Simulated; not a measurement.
SiGe3O8 (C2/m) at 2 levels of theory

One geometry, relaxed with PBE; plane waves with PAW potentials, scalar-relativistic. No spin polarisation. Gaps are the least over mesh and band path; pressure is positive in compression.

Space group C2/m (No. 12). a = 8.829 Å, b = 5.706 Å, c = 4.430 Å, α = 90.00°, β = 90.20°, γ = 90.00°
```csv
atom,site,symmetry,x,y,z
Si,2a,2/m,0.0000,0.0000,0.0000
Ge,2b,2/m,0.5000,0.0000,0.0000
Ge,4f,-1,0.2500,0.7500,0.5000
O,4i,m,0.8479,0.0000,0.7068
O,4i,m,0.3509,0.0000,0.6852
O,8j,1,0.5945,0.2628,0.8123
```

| level | cutoff (eV) | k mesh | gap (eV) | pressure (GPa) |
| --- | --- | --- | --- | --- |
| PBE | 420 | 6×6×6 | 1.91 | 0.0 |

Question: What comes out on the same cell with PBEsol?

Answer:
```json
{"level": "PBEsol", "cutoff (eV)": "420", "k mesh": "6×6×6", "gap (eV)": "1.85", "pressure (GPa)": "-7.1"}
```

It was reached by relaxing an invented guess, and it needn't be the stable form of this composition.

Wall-clock times with 12 atoms in the input, where recorded: PBE cell relaxation, 70 s; PBEsol single point, 2.8 min; PBE single point, 2.9 min. They ran on one thread of Arm Neoverse V1. This isn't a like-for-like benchmark. The hosts were shared, and the program was a development build.
